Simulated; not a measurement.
Method: DFT PBE, scalar-relativistic, plane waves, PAW, and for the lanthanide a 4f-in-core norm-conserving potential. All cells share a 690 eV cutoff and Γ-centred k meshes spaced at most about 0.3 Å⁻¹ (about 0.25 or finer for metals, 2π included). Spin is collinear in cells that carry moments; the others ran without spin or lost their moments.

Each guess is relaxed in cell and atoms at zero pressure, on a coarse mesh first where it starts far from rest and then on a converged one. The steps can't lower the symmetry of the start, but it can rise. Energies are static (0 K, no zero-point motion).

Two unrelaxed guesses for SmNbS₃:

A.

Space group Pm-3m (No. 221). a = 4.724 Å, b = 4.724 Å, c = 4.724 Å, α = 90.00°, β = 90.00°, γ = 90.00°
```
atom  site  symmetry       x       y       z
  Sm    1b      m-3m  0.5000  0.5000  0.5000
  Nb    1a      m-3m  0.0000  0.0000  0.0000
   S    3d    4/mm.m  0.0000  0.5000  0.0000
```

B.

Space group P4/mmm (No. 123). a = 3.790 Å, b = 3.790 Å, c = 7.638 Å, α = 90.00°, β = 90.00°, γ = 90.00°
```json
{"atom": "Sm", "site": "1d", "symmetry": "4/mmm", "x": "0.5000", "y": "0.5000", "z": "0.5000"}
{"atom": "Nb", "site": "1b", "symmetry": "4/mmm", "x": "0.0000", "y": "0.0000", "z": "0.5000"}
{"atom": "S", "site": "2g", "symmetry": "4mm", "x": "0.0000", "y": "0.0000", "z": "0.7485"}
{"atom": "S", "site": "1c", "symmetry": "4/mmm", "x": "0.5000", "y": "0.5000", "z": "0.0000"}
```

Task: Which guess leads to the lower structure, and by how much?

Result: A ends lower, by 1.47 eV/atom. A: Pm-3m at 21.1 Å³/atom → Pm-3m (cubic perovskite type) at 21.7 Å³/atom; B: P4/mmm at 21.9 Å³/atom → P4/mmm at 27.3 Å³/atom. Counting S atoms around Nb and Sm (those within 1.25 times the shortest such distance or 1.15 times the sum of covalent radii, 1.27 where that leaves under three; the shortest distance is added where it exceeds 1.18 times the sum of covalent radii), the end of A has Sm 12, Nb 6 and the end of B has Sm 10 from 3.7 Å, Nb 2. End of A. Conventional cell: a = 4.770 Å. Sm has 12 S at 3.37 Å; Nb is surrounded by 6 S at 2.39 Å; around S lie 2 Nb at 2.39 Å, 4 Sm at 3.37 Å and 8 S at 3.37 Å. End of B. Conventional cell: a = 4.209 Å, c = 7.709 Å. Sm has 4 Nb at 2.98 Å and 10 S at 3.73–3.85 Å; around Nb lie 2 S at 2.25 Å and 4 Sm at 2.98 Å; S on a site of symmetry 4mm has 1 Nb at 2.25 Å and 5 S at 3.22–3.38 Å; 1 more site not described.

Ends held by symmetry can be saddle points. Neither end is the lowest form computed: that has space group P4mm (No. 99) and lies 131 meV/atom below the better end. Another magnetic order may lie lower. Some types were kept out of the candidates beforehand, so the set may lack a known form.

The lanthanide is trivalent by construction, without f bands, f moments or other valences.
